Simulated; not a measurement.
Relaxed sheet of CuO (a trial structure of the antiPbO type):

```xyz
4
Lattice="3.8785 0.0000 0.0000 0.0000 3.8785 0.0000 0.0000 0.0000 30.0000" Properties=species:S:1:pos:R:3 pbc="T T F"
Cu    0.0000    0.0000   15.0000
Cu    1.9392    1.9392   15.0000
O     0.0000    1.9392   14.9973
O     1.9392    0.0000   15.0027
```

Level of theory: DFT PBE+D3(BJ), scalar-relativistic, plane waves, PAW. Cutoff 420 eV; k points 12×12×1 on the computed 4-atom cell (Γ-centred); Gaussian smearing, width 0.10 eV; no spin polarisation. The sheet is isolated along c (Coulomb cut-off).

Atoms relax at each strain; stress is positive in compression. Unstrained: gap none (metal or semimetal), thickness 0.005 Å.

(1) How does it respond to biaxial strain of -4, -2, +2, +4, +7 %?

Spin polarisation was left out, and a magnetic state may lie lower.

Answers

(1)
| strain (%) | ΔE (meV/cell) | σxx (N/m) | σyy (N/m) | gap | thickness (Å) |
| --- | --- | --- | --- | --- | --- |
| -4 | 304.7 | 8.89 | 8.89 | none (metal or semimetal) | 0.444 |
| -2 | 73.5 | 3.99 | 3.99 | none (metal or semimetal) | 0.293 |
| +2 | 68.9 | -3.39 | -3.39 | none (metal or semimetal) | 0.005 |
| +4 | 253.5 | -5.95 | -5.95 | none (metal or semimetal) | 0.005 |
| +7 | 694.5 | -8.62 | -8.62 | none (metal or semimetal) | 0.005 |

Wall time of the runs with 4 atoms in the input, where recorded: PBE+D3(BJ) relaxation (5 runs), 30 s to 2.4 min each; PBE+D3(BJ) cell relaxation, 54 s. They ran on 2 threads (processor not recorded). This isn't a like-for-like benchmark. The program was a development build.
